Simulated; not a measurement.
# What HfO2 (model cell, started as fluorite) distorts into

Aim: this structure of HfO2 (model cell, started as fluorite) is to be tested for unstable modes, and one is followed downhill.

Main program and level: unnamed code; DFT PBE, scalar-relativistic, plane waves, PAW; PAW set soft_1.

**1. Starting point**

It takes space group Fm-3m (No. 225, cubic). The conventional cell has a = 5.098 Å, b = 5.098 Å, c = 5.098 Å, α = 90.00°, β = 90.00°, γ = 90.00°. Nearest to Hf lie 8 O at 2.21 Å. Nearest to O lie 4 Hf at 2.21 Å. Farther neighbours and most contacts between anions are not listed.

**2. Response at finite wavevector**

The cell comes from relaxations at this level that are not shown. Stability and thermal properties need the whole zone. Linear response on a 4×4×4 q mesh gives force constants as far as a supercell of that size would, and the tensors from the zone-centre run are typed in so that the long-range dipole term is interpolated apart.

The input, input.yaml:

```yaml
crystal:
  lattice:
    - [0.0, 2.5490453536, 2.5490453536]
    - [2.5490453536, 0.0, 2.5490453536]
    - [2.5490453536, 2.5490453536, 0.0]
  atoms:
    - { symbol: Hf, position: [0.0, 0.0, 0.0] }
    - { symbol: O, position: [0.25, 0.25, 0.25] }
    - { symbol: O, position: [0.75, 0.75, 0.75] }
kpoints:
  mp_grid: { grid: [8, 8, 8] }
hamiltonian:
  xc: pbe
  pseudopotentials: { kind: paw, paw: { folder: soft_1 } }
scf:
  occupations: { method: fixed }
output:
  eigenvalues: true
phonons:
  method: dfpt
  qmesh: [4, 4, 4]
  temperatures: { t_max: 1000, t_step: 50 }
  qpath:
    path:
      - [[0.0, 0.0, 0.0], [0.5, 0.0, 0.5], [0.625, 0.25, 0.625]]
      - [[0.375, 0.375, 0.75], [0.0, 0.0, 0.0], [0.5, 0.5, 0.5], [0.5, 0.25, 0.75], [0.5, 0.0, 0.5]]
    npoints: 10
  non_analytic_term:
    high_frequency_dielectric_tensor: [[5.304, 0.0, 0.0], [0.0, 5.304, 0.0], [0.0, 0.0, 5.304]]
    born_effective_charges:
      - { species: Hf, tensor: [[5.5447, 0.0, 0.0], [0.0, 5.5447, 0.0], [0.0, 0.0, 5.5447]] }
      - { species: O, tensor: [[-2.7723, 0.0, 0.0], [0.0, -2.7723, 0.0], [0.0, 0.0, -2.7723]] }
      - { species: O, tensor: [[-2.7723, 0.0, 0.0], [0.0, -2.7723, 0.0], [0.0, 0.0, -2.7723]] }
    source: "zone-centre run at this cell"
```

Launch:

```
$ dft run input.yaml --threads 4 --pin off --max-ram 16384MiB --backend cpu --events-out ev --progress --plain --runs-dir out
```

Numbers of over 12 decimals in the logs are rounded to 6 here.

The program printed:

```text
Warning: phonons: the dynamical matrix that this run interpolates holds no multipole term above the dipole-dipole one, and a site of this crystal is no centre of inversion, so its interpolated transverse optical and acoustic branches and sound speeds can stay off near Gamma, and the density of states and the thermodynamics with them. What a run solves at a wave vector of phonons.qpoints, Gamma apart, where the deck admits one, is free of this, and under fd what a larger phonons.supercell samples
Engine: dft, aarch64-unknown-linux-gnu
Pseudopotentials: kind: paw
Pseudopotential: Hf, paw, valence charge 26, recommended cutoff 420 eV (normal), soft_1/Hf.paw
Pseudopotential: O, paw, valence charge 6, recommended cutoff 420 eV (normal), soft_1/O.paw
Functional definition: PBE
  parameter kappa = 0.804
  parameter beta = 0.066725
  exchange = pbe_x(kappa = kappa, mu = beta*pi^2/3)
  correlation = pbe_c(beta = beta)
Crystal: 3 atoms, lattice volume = 33.126 Å³
Basis set: ecut = 420 eV, 645 PW (Γ), exchange–correlation on 50×50×50 points (8 copies of the dense FFT grid, shifted against one another)
Bands: 23, of which v1, the nominal top of the filled ones, is band 19 counted from 1 (18 counted from 0)
Symmetry: 48 space group operations
k-points: 29 of 512
Non-local potential: Hf, projectors of the file, l = 0: 3, l = 1: 2, l = 2: 2, l = 3: 3
Non-local potential: O, projectors of the file, l = 0: 2, l = 1: 2, l = 2: 1
PAW form: soft (Blöchl's): semilocal exchange-correlation on the pseudo side does not see the compensation charge
PAW one-centre angular grid: Hf, 590 points (default); XC on 64 Gauss nodes
PAW one-centre angular grid: O, 110 points (default); XC on 64 Gauss nodes
Initial density: superposition of atomic densities (chi_scale 0.1, normalization cell, long waves kept (reshape's long-wave potential 0.00 eV rms))
Initial wavefunctions: pseudopotential atomic-orbital guess
Functional: x = pbe(κ = 0.804, μ = 0.219515), c = pbe(β = 0.066725)
SCF iter   1: F=—  HF=-16862.742437 eV  |F-HF|=—  |Δ(HF+E_count)|=         —  Δρ=8.52e-2  dr2=1.75e0  ethr=3.10e-3  ⟨swp⟩=4.0  Hψ=2193  notcnv=0  defer=57
preconditioner: auto → none  [insulator: Δε(μ)=3.226 eV  Ē_g=19.214 eV  n_scr=14 (ndim 8)  ℏωp=38.7 eV  f_vac=0.002  ε∞_Penn≈5.1]
SCF iter   2: F=—  HF=-16862.293540 eV  |F-HF|=—  |Δ(HF+E_count)|=   4.49e-1  Δρ=3.27e-2  dr2=2.78e-1  ethr=3.10e-3  ⟨swp⟩=2.0  Hψ=1542  notcnv=0  defer=40
SCF iter   3: F=—  HF=-16862.269977 eV  |F-HF|=—  |Δ(HF+E_count)|=   2.36e-2  Δρ=2.56e-2  dr2=1.19e-1  ethr=7.31e-4  ⟨swp⟩=2.0  Hψ=1160  notcnv=0  defer=58
SCF iter   4: F=—  HF=-16862.252995 eV  |F-HF|=—  |Δ(HF+E_count)|=   1.70e-2  Δρ=5.81e-3  dr2=6.90e-3  ethr=3.13e-4  ⟨swp⟩=2.7  Hψ=1275  notcnv=0  defer=58
SCF iter   5: F=—  HF=-16862.256222 eV  |F-HF|=—  |Δ(HF+E_count)|=   3.23e-3  Δρ=2.86e-3  dr2=9.47e-4  ethr=1.82e-5  ⟨swp⟩=2.0  Hψ=1380  notcnv=0  defer=58
SCF iter   6: F=—  HF=-16862.256679 eV  |F-HF|=—  |Δ(HF+E_count)|=   4.57e-4  Δρ=3.01e-4  dr2=1.07e-5  ethr=2.49e-6  ⟨swp⟩=2.1  Hψ=1072  notcnv=0  defer=58
SCF iter   7: F=—  HF=-16862.256688 eV  |F-HF|=—  |Δ(HF+E_count)|=   9.31e-6  Δρ=2.69e-5  dr2=8.40e-8  ethr=2.81e-8  ⟨swp⟩=2.1  Hψ=1152  notcnv=0  defer=1
SCF iter   8: F=—  HF=-16862.256693 eV  |F-HF|=—  |Δ(HF+E_count)|=   4.79e-6  Δρ=2.44e-6  dr2=1.10e-9  ethr=2.21e-10  ⟨swp⟩=2.3  Hψ=1250  notcnv=0
SCF iter   9: F=—  HF=-16862.256693 eV  |F-HF|=—  |Δ(HF+E_count)|=  2.15e-10  Δρ=2.85e-7  dr2=1.85e-11  ethr=2.91e-12  ⟨swp⟩=2.6  Hψ=1295  notcnv=0
SCF iter  10: F=-16862.256693 eV  HF=-16862.256693 eV  |F-HF|=7.28e-12  |Δ(HF+E_count)|=  2.18e-11  Δρ=2.10e-8  dr2=8.07e-14  ethr=1.00e-12  ⟨swp⟩=7.6  Hψ=3946  notcnv=0
SCF 1 converged in 10 iterations: F = -16862.256693 eV  dr2 = 8.07e-14
  greatest PAW one-centre occupation: 0.999 electrons in one spin orbital (limit 2), on the Hf atom at site 0 (counted from 0), in its partial waves of l = 3
NSCF: frozen V_eff on 29 k-points
NSCF: frozen V_eff on 59 k-points
DFPT response loops at q = (0, 0, 0) (fractional): preconditioner auto → none (the input reference at scf.mixing.eps_inf says where Resta's filter doesn't serve); β = 0.50; Broyden in place of MSR1
NSCF: frozen V_eff on 576 k-points
DFPT response loops at q = (0, 0, 0.25) (fractional): mixed as the last ones told, above
NSCF: frozen V_eff on 300 k-points
DFPT response loops at q = (0, 0, -0.5) (fractional): preconditioner auto → Resta (q_TF=auto, 2.791 Å⁻¹)  ε∞=4.0 (no band partly filled); β = 1.00, the filter's whole step (`scf.mixing.beta` (0.50) is not read by the response loops at its default; to damp them type it under 1.00, their step now; it binds the ground state too); Broyden in place of MSR1
NSCF: frozen V_eff on 328 k-points
DFPT response loops at q = (0, 0.25, 0.25) (fractional): preconditioner auto → none (the input reference at scf.mixing.eps_inf says where Resta's filter doesn't serve); β = 0.50; Broyden in place of MSR1
NSCF: frozen V_eff on 1024 k-points
DFPT response loops at q = (0, 0.25, -0.5) (fractional): mixed as the last ones told, above
NSCF: frozen V_eff on 576 k-points
DFPT response loops at q = (0, 0.25, -0.25) (fractional): mixed as the last ones told, above
NSCF: frozen V_eff on 190 k-points
DFPT response loops at q = (0, -0.5, -0.5) (fractional): preconditioner auto → Resta (q_TF=auto, 2.791 Å⁻¹)  ε∞=4.0 (no band partly filled); β = 1.00, the filter's whole step (`scf.mixing.beta` (0.50) is not read by the response loops at its default; to damp them type it under 1.00, their step now; it binds the ground state too); Broyden in place of MSR1
NSCF: frozen V_eff on 328 k-points
DFPT response loops at q = (0.25, -0.5, -0.25) (fractional): preconditioner auto → none (the input reference at scf.mixing.eps_inf says where Resta's filter doesn't serve); β = 0.50; Broyden in place of MSR1
SCF converged after 10 iterations
Free energy (F): -16862.256693 eV
Harris-Foulkes:  -16862.256693 eV  (|F-HF|=7.28e-12)
Internal energy: -16862.256693 eV  (E = F + TS)
E sigma→0 (E₀):  -16862.256693 eV
Fermi energy:    14.511796 eV
--- Per-component energies (eV) ---
  E_band       = -6.312980
  E_kinetic    = 741.473319
  E_local      = -7023.862665  (includes V_loc(G=0)·N_el)
  E_nonlocal   = 168.645947
  E_hartree    = 3346.465184
  E_xc         = -409.483891
  E_vxc        = -437.350772  (∫ρ·V_xc dr)
  E_paw        = -8024.675568  (= ΣΔE_a)
  E_vpaw       = -148.151016  (= ΣTr[D̂ρ^β])
  E_aug_tail   = 0.001820  (compensation charges beyond the density's cutoff)
  E_ewald      = -5660.820840
  E_smearing   = -0.000000  (= −TS)
  E_closure    = 0.000000  (closes the sum)
  Σ components = -16862.256693   (vs F -16862.256693, Δ=0.00e0)
--- Band table (eV; the first three rows and the last of 29) ---
  k-point 0: bands = [... 15 lower, 9.2199, 13.9012, 13.9012, 13.9012, 18.3602, 18.3602, 20.1645, 24.7399]
  k-point 1: bands = [... 15 lower, 9.6373, 13.4415, 13.6224, 13.6224, 18.6372, 18.6372, 20.7761, 24.0668]
  k-point 2: bands = [... 15 lower, 10.6007, 12.5306, 13.1089, 13.1089, 19.0529, 19.0529, 21.4342, 23.5557]
  k-point 28: bands = [... 15 lower, 11.9564, 11.9564, 13.0966, 14.3078, 19.2658, 19.5959, 21.4549, 21.4549]
--- Phonons (Γ-DFPT): 2 representative perturbations + reference (Σ response iterations 7) ---
  ASR residual: 1.717e-5 → 0.000e0 eV/Å²; symmetrization residual: 1.100e-7 eV/Å²
  ASR residual per site (eV/Å²): 1.72e-5 1.59e-5 1.59e-5
  Γ frequencies (cm⁻¹): 0.00 0.00 0.00 216.31 216.31 216.31 563.55 563.55 563.55
--- Phonons (arbitrary-q DFPT): 8 irreducible q on the 4×4×4 mesh ---
  q = [0.0000, 0.0000, 0.0000] (star 1, of the zone-centre solve; hermiticity 2.09e-8, symmetrization 1.74e-12): -0.00 -0.00 0.00 216.31 216.31 216.31 563.55 563.55 563.55
  q = [0.0000, 0.0000, 0.2500] (star 8, 2 solved perturbations on 288 of 512 k-point pairs; hermiticity 8.87e-8, symmetrization 3.76e-12): 73.06 73.06 141.23 303.00 303.00 523.09 538.70 538.70 591.26
  q = [0.0000, 0.0000, -0.5000] (star 4, 2 solved perturbations on 150 of 512 k-point pairs; hermiticity 4.73e-8, symmetrization 6.51e-12): 81.95 81.95 183.41 388.20 388.20 488.40 498.11 498.11 573.79
  q = [0.0000, 0.2500, 0.2500] (star 6, 4 solved perturbations in 528 linear systems a pass and spin channel, the states on 164 of 512 k-point pairs; hermiticity 6.56e-8, symmetrization 3.60e-13): 71.51 71.51 193.07 230.71 230.71 416.31 559.18 559.18 639.30
  q = [0.0000, 0.2500, -0.5000] (star 24, 4 solved perturbations in 1600 linear systems a pass and spin channel, the states on 512 of 512 k-point pairs; hermiticity 4.68e-8, symmetrization 2.24e-13): 85.20 114.90 180.42 247.85 328.87 331.75 528.04 553.74 640.15
  q = [0.0000, 0.2500, -0.2500] (star 12, 4 solved perturbations in 904 linear systems a pass and spin channel, the states on 288 of 512 k-point pairs; hermiticity 1.04e-7, symmetrization 7.84e-13): 82.66 111.29 184.18 197.12 411.36 440.46 459.75 569.04 614.76
  q = [0.0000, -0.5000, -0.5000] (star 3, 4 solved perturbations in 308 linear systems a pass and spin channel, the states on 95 of 512 k-point pairs; hermiticity 3.69e-8, symmetrization 4.52e-13): -230.14 89.30 89.30 248.97 285.51 285.51 546.57 546.57 676.14
  q = [0.2500, -0.5000, -0.2500] (star 6, 4 solved perturbations in 502 linear systems a pass and spin channel, the states on 164 of 512 k-point pairs; hermiticity 4.49e-8, symmetrization 2.31e-13): -89.28 92.57 179.36 179.36 213.33 448.58 448.58 588.61 648.73
  sum rule: each row above includes the acoustic sum rule's correction from the zone centre's row sums; it moved no ω² by more than (0.52 cm⁻¹)²
  mesh force constants: q→R imaginary residual 6.10e-18; ASR residual 1.717e-5 → 0.000e0 eV/Å²; symmetrization residual 5.329e-15 eV/Å²
  interpolated dispersion: 63 rows × 9 modes
  density of states and harmonic sums: on the 24×24×24 q-mesh, interpolated from the force constants of a 4×4×4 supercell (with the dipole–dipole term of supplied tensors)
  largest difference from the sums on the solved wave vectors: F 1.41e-2 eV, S 1.77e-5 and C_V 5.94e-6 eV/K
  zero-point energy: 0.185930 eV/cell   skipped modes (ω ≤ 0): 69, of them read as no rigid motion or as one in doubt: 66 (1.456e-1 modes/cell left out, lowest -230.14 cm⁻¹)   left out of the sums: 1.62e-2 of the cell's modes: C_V's classical limit lies that fraction below 3 k_B per atom; for a crystal, a wire or a layer, F and S can be off by more, and a phonons.interpolated_qmesh denser along its periods is the remedy for the sampling
```

The job ended after 2.3 min (4 threads of Arm Neoverse V1, shared host; peak memory 1.3 GiB; 8.9 min of CPU time).

This step gave:

```
gap on the k-mesh                                       : 3.747 eV
volume per atom                                         : 11.04 Å³
sum-rule residual before enforcement                    : 1.72e-5 eV/Å²
lowest frequency on the path                            : -230.1 cm⁻¹
point group                                             : m-3m
highest frequency on the path or at a solved wavevector : 676.1 cm⁻¹
highest optical mode at the zone centre (no LO-TO term) : 563.5 cm⁻¹
lowest optical zone-centre mode                         : 216.3 cm⁻¹
lowest mode on the q mesh (acoustic modes at Γ apart)   : -230.1 cm⁻¹
```

Frequencies (cm⁻¹) solved at each irreducible wavevector; negative means imaginary. Frequencies by wavevector, by row:

```
q in reciprocal lattice units  star  mode 1  mode 2  mode 3  mode 4  mode 5  mode 6  mode 7  mode 8  mode 9
                        0 0 0     1       0       0       0   216.3   216.3   216.3   563.5   563.5   563.5
                     0 0 0.25     8    73.1    73.1   141.2     303     303   523.1   538.7   538.7   591.3
                     0 0 -0.5     4      82      82   183.4   388.2   388.2   488.4   498.1   498.1   573.8
                  0 0.25 0.25     6    71.5    71.5   193.1   230.7   230.7   416.3   559.2   559.2   639.3
                  0 0.25 -0.5    24    85.2   114.9   180.4   247.8   328.9   331.8     528   553.7   640.1
                 0 0.25 -0.25    12    82.7   111.3   184.2   197.1   411.4   440.5   459.8     569   614.8
                  0 -0.5 -0.5     3  -230.1    89.3    89.3     249   285.5   285.5   546.6   546.6   676.1
              0.25 -0.5 -0.25     6   -89.3    92.6   179.4   179.4   213.3   448.6   448.6   588.6   648.7
```

Interpolated from a 4×4×4 q mesh, with the LO-TO term (at Γ the limit along the path; where Γ stands inside the path, tables give the limit on arrival). Phonon branches along the path, in cm⁻¹:

```
    point  branch 1  branch 2  branch 3  branch 4  branch 5  branch 6  branch 7  branch 8  branch 9
        Γ         0         0         0       216       216       564       564       564       603
  halfway        72        72       193       231       231       416       559       559       639
        X      -230        89        89       249       286       286       547       547       676
  halfway      -205        88       108       233       296       304       540       550       671
        U      -120        85       144       203       314       350       521       558       656
jump to K      -120        85       144       203       314       350       521       558       656
  halfway        82        83       169       220       377       474       504       570       600
        Γ         0         0         0       216       216       564       564       564       603
  halfway        73        73       141       303       303       523       539       539       591
        L        82        82       183       388       388       488       498       498       574
  halfway        84       137       161       280       306       431       478       567       623
        W       -89        93       179       179       213       449       449       589       649
  halfway      -183        91       122       226       259       350       520       565       665
        X      -230        89        89       249       286       286       547       547       676
```

The phonon branches as a text plot (rows in cm⁻¹):

```
    657 |      *************                            *********
    619 |******             ****  ********           ***
    582 |**                 ******    **  *********** ********
    544 | ******************      ****  ******     ***        ***
    506 |   *             **    **          *********       **
    468 |    **             *****                 *  ***** *
    431 |      *            *  *                   *********
    393 |                  * ** *               *****       *
    355 |       *        ** *                 **   * *       *
    317 |              *****     *          **      ***       **
    280 |         ******          **       *          **      ***
    242 |   ************         *****   **            **   *****
    204 |***   **       **** ****    ****               ******
    166 |    **            *******           ***************
    129 |   *           *** ***   **       **        ****   ***
     91 |  *    ******************  *     * *********************
     53 | * ****           *     *****   ***
     15 |***                        *****
    -22 |         **
    -60 |                                                *
    -98 |                                                 **
   -136 |                **                                 *
   -173 |               *                                    *
   -211 |           ****                                      ***
         Γ           X  U|K            Γ         L        W     X
```

Symmetry leaves 8 wavevectors to solve. The lowest mode among them, the acoustic zeros apart, lies at q = (0, -0.5, -0.5) and is imaginary, 230.1i cm⁻¹, so the energy falls along it.

**3. The mode frozen in, largest atomic shift 0 Å**

The mode followed lies at q = (0.25, -0.5, -0.25) with frequency 89.3i cm⁻¹, one of the unstable modes though not the softest. At small amplitude the distorted cell has space group no. 142 by a symmetry search on the positions. The undistorted cell that holds it gives the zero of energy on the same k mesh.

System of this step: HfO2 (model cell, started as fluorite). The structure is cubic, space group Fm-3m (No. 225). The conventional cell has a = 5.098 Å, b = 5.098 Å, c = 5.098 Å, α = 90.00°, β = 90.00°, γ = 90.00°. Hf has 8 O at 2.21 Å nearest. O has 4 Hf at 2.21 Å nearest. Farther neighbours and most contacts between anions are not listed.

The input, input.yaml:

```yaml
crystal:
  lattice:
    - [0.0, 0.0, -5.0980907072]
    - [5.0980907072, 0.0, 0.0]
    - [2.5490453536, -5.0980907072, -2.5490453536]
  atoms:
    - { symbol: Hf, position: [0.75, 0.25, 0.5] }
    - { symbol: Hf, position: [0.25, 0.75, 0.5] }
    - { symbol: Hf, position: [0.5, 0.5, 0.0] }
    - { symbol: Hf, position: [0.0, 0.0, 0.0] }
    - { symbol: O, position: [0.625, 0.625, 0.25] }
    - { symbol: O, position: [0.125, 0.125, 0.25] }
    - { symbol: O, position: [0.375, 0.875, 0.75] }
    - { symbol: O, position: [0.875, 0.375, 0.75] }
    - { symbol: O, position: [0.375, 0.375, 0.75] }
    - { symbol: O, position: [0.875, 0.875, 0.75] }
    - { symbol: O, position: [0.125, 0.625, 0.25] }
    - { symbol: O, position: [0.625, 0.125, 0.25] }
kpoints:
  mp_grid: { grid: [6, 6, 6] }
hamiltonian:
  xc: pbe
  pseudopotentials: { kind: paw, paw: { folder: soft_1 } }
scf:
  occupations: { method: gaussian, width: 0.02 }
output:
  forces: true
  stress: true
  eigenvalues: true
```

The program printed:

```text
[...]
Crystal: 12 atoms, lattice volume = 132.502 Å³
Basis set: ecut = 420 eV, 2577 PW (Γ), exchange–correlation on 72×72×90 points (8 copies of the dense FFT grid, shifted against one another)
Bands: 92, of which v1, the nominal top of the filled ones, is band 76 counted from 1 (75 counted from 0)
Symmetry: 64 space group operations
[...]
k-points: 30 of 216
[...]
k-point 0: bands = [... 72 lower, 13.9012, 14.3078, 14.3078, 14.5118, 18.2585, 18.3602, 18.3602, 19.2658, ... 8 higher]
  k-point 1: bands = [... 72 lower, 13.9123, 13.9957, 14.3622, 14.3622, 18.3850, 18.4473, 18.5915, 18.9170, ... 8 higher]
  k-point 2: bands = [... 72 lower, 13.9082, 13.9082, 14.4638, 14.4638, 18.4604, 18.4604, 18.6882, 18.6954, ... 8 higher]
  k-point 29: bands = [... 72 lower, 13.0165, 13.0165, 13.5376, 13.5376, 18.8699, 18.8699, 19.0065, 19.0065, ... 8 higher]
[key lines of the parts left out:]
SCF converged after 10 iterations
Free energy (F): -67449.026280 eV
Fermi energy:    16.385133 eV
P = ⅓ Tr σ = 0.0066 GPa (0.066 kbar)
```

Run time: 8.6 s. Hardware: 4 threads; peak memory 0.71 GiB; 34 s of CPU time.

Numbers from this step:

```yaml
pressure: 0.006590 GPa
energy_from_the_undistorted_cell: 0 meV/atom
```

At this level the gap is 3.75 eV on the k-mesh of the self-consistent run, which can miss the band edges.

[end of part 1 of 3]

[Logs are printed without paths, hosts, clocks, repeated set-up lines and the standing remarks that a program may print on its own settings, such as how far it seeks lower states.]

[Hosts, paths, dates, database ids (printed as entryN), source tags and the programs' standing remarks are cut or masked in the printed files.]
